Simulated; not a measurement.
Method: DFT PBE, scalar-relativistic, plane waves, PAW. Settings: cutoff 420 eV, Γ-centred meshes spaced at most about 0.3 Å⁻¹, and about 0.25 Å⁻¹ or finer for metals (2π included), Gaussian smearing. No spin polarisation.

Temperature and zero-point effects are left out.

Compare these two cells of Al3Cl, each relaxed at this level.

A.

```xyz
8
Lattice="3.9400 -4.2626 0.0000 3.9400 4.2626 0.0000 0.0000 0.0000 4.9413" Properties=species:S:1:pos:R:3 pbc="T T T"
Al    3.9400    3.5285    1.2353
Al    3.9400   -3.5285    3.7059
Al    5.4813   -2.5630    1.2353
Al    2.3987    2.5630    3.7059
Al    5.4813    2.5630    3.7059
Al    2.3987   -2.5630    1.2353
Cl    3.9400   -0.8313    1.2353
Cl    3.9400    0.8313    3.7059
```

B.

```xyz
4
Lattice="3.0881 0.0000 0.0000 -1.5441 2.6744 0.0000 0.0000 0.0000 8.7301" Properties=species:S:1:pos:R:3 pbc="T T T"
Al    1.5441    0.8915    4.3651
Al    0.0000    1.7829    2.1364
Al    0.0000    1.7829    6.5937
Cl    1.5441    0.8915    0.0000
```

Task: Which would you expect to be lower, and how large is the difference?

Result: A is lower, by 79 meV/atom. A has space group Cmcm (No. 63), 20.7 Å³/atom and no gap on its mesh; B has space group P-6m2 (No. 187), 18.0 Å³/atom and no gap. Counting Al atoms around Cl (those within 1.25 times the shortest such distance or 1.15 times the sum of covalent radii; the shortest distance is added where it is long for a bond), A has Cl 2 and B has Cl 6 from 2.8 Å. The lower one is the more open, so pressure narrows the difference. In A, Al on a site of symmetry m2m is surrounded by 10 Al at 2.87–3.07 Å; Al on a site of symmetry m is surrounded by 1 Cl at 2.32 Å and 7 Al at 2.75–3.08 Å; Cl is surrounded by 2 Al at 2.32 Å. In B, Al on a site of symmetry -6m2 is surrounded by 6 Al at 2.85 Å and 6 Al at 3.09 Å; Al on a site of symmetry 3m has 3 Cl at 2.78 Å, 3 Al at 2.85 Å and 6 Al at 3.09 Å; Cl is surrounded by 6 Al at 2.78 Å and 6 Cl at 3.09 Å. Both come from invented guesses. The lowest form computed isn't among them: it has space group P-3m1 (No. 164), 19.8 Å³/atom and lies 122 meV/atom below the best shown.

Cells relaxed within their symmetry can be saddle points. Some candidate types were left out of the draw beforehand, so a known form may be missing.
